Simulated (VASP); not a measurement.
Lu2Se3:

```
CELL_PARAMETERS angstrom
4.05058 0.00000 0.00000
-2.02529 3.50791 0.00000
0.00000 0.00000 10.60520
ATOMIC_POSITIONS crystal
Lu 0.66667 0.33333 0.17519
Lu 0.33333 0.66667 0.82481
Se 0.66667 0.33333 0.69599
Se 0.33333 0.66667 0.30401
Se 0.00000 0.00000 0.00000
```

The cell was built by a generator and needn't be a form met in nature.

Base run:

```yaml
Program: VASP 6.6.1
Functional: LDA
Potentials_or_basis: VASP PAW PBE potentials, release 64 (Lu, Se)
Cutoff: 520 eV
k_mesh: 6 × 6 × 3
Occupations: fermi-dirac, width 0.05 eV
Spin: no spin polarisation
```

Its results: band gap on the k mesh 1.78 eV, indirect (least direct gap 2.38 eV); pressure -3.9 GPa; largest force 0.433 eV/Å.

The run is repeated on the same cell with these changes: functional from LDA to AM05. What comes out?

Band gap on the k mesh 1.88 eV, indirect (least direct gap 2.49 eV); pressure -1.9 GPa; largest force 0.249 eV/Å.

AM05 binds less tightly than LDA, so the same cell stands under more pressure.

Caveats: the PAW data sets were made with another functional, which shifts forces and pressure a little; spin-orbit coupling is left out, which moves the levels of the heavy elements; this functional lacks dispersion, which binds the layers, so the pressure and a relaxed spacing across them are unreliable (some runs).

Not every run made on this cell is shown here.

Wall-clock times with 5 atoms in the input: LDA band structure, 9.4 min; AM05 band structure, 9.6 min. They ran on one MPI rank of Intel Xeon Platinum 8488C (Sapphire Rapids). Launch command: `mpirun -np 1 vasp_std > vasp.out`. This isn't a like-for-like benchmark. The hosts were shared with other jobs, which can slow a run.
